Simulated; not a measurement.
# Ca3AsN: the cost of one run

Program: an electronic-structure code. Level of theory: DFT PBE, scalar-relativistic, plane waves, PAW. These are calculated values, not measurements.

## (1) The starting structure

The structure is cubic, space group Pm-3m (No. 221). Conventional cell: a = 4.751 Å, b = 4.751 Å, c = 4.751 Å, α = 90.00°, β = 90.00°, γ = 90.00°. Around Ca (site symmetry 4/mmm) lie 2 N at 2.38 Å and 8 Ca at 3.36 Å and 4 As at 3.36 Å. As (site symmetry m-3m) has 12 Ca at 3.36 Å as nearest neighbours. Around N (site symmetry m-3m) lie 6 Ca at 2.38 Å.

Structure file:

```
Ca As N
1.0
     4.75090    0.00000    0.00000
     0.00000    4.75090    0.00000
     0.00000    0.00000    4.75090
Ca As N
3 1 1
Direct
  0.50000 0.50000 0.00000
  0.50000 0.00000 0.50000
  0.00000 0.50000 0.50000
  0.00000 0.00000 0.00000
  0.50000 0.50000 0.50000
```

Source of the structure: the Materials Project (structure only).

## (2) Quick check of gap, pressure and forces

File input.yaml:

```yaml
crystal:
  lattice:
    - [4.75089971, 0.0, 0.0]
    - [0.0, 4.75089971, 0.0]
    - [0.0, 0.0, 4.75089971]
  atoms:
    - { symbol: Ca, position: [0.5, 0.5, 0.0] }
    - { symbol: Ca, position: [0.5, 0.0, 0.5] }
    - { symbol: Ca, position: [0.0, 0.5, 0.5] }
    - { symbol: As, position: [0.0, 0.0, 0.0] }
    - { symbol: "N", position: [0.5, 0.5, 0.5] }
basis:
  ecutwfc: 350.0
kpoints:
  mp_grid: { grid: [4, 4, 4] }
hamiltonian:
  xc: pbe
scf:
  occupations: { method: gaussian, width: 0.1 }
output:
  forces: true
  stress: true
  eigenvalues: true
```

Started as:

```bash
dft run input.yaml --threads 1 --pin off --max-ram 1536MiB --backend cpu --events-out ev --progress --plain --runs-dir out
```

What time and memory should one allow on 1 thread of Arm Neoverse N1, shared host?

About 3.2 s, with a peak of 0.38 GiB.
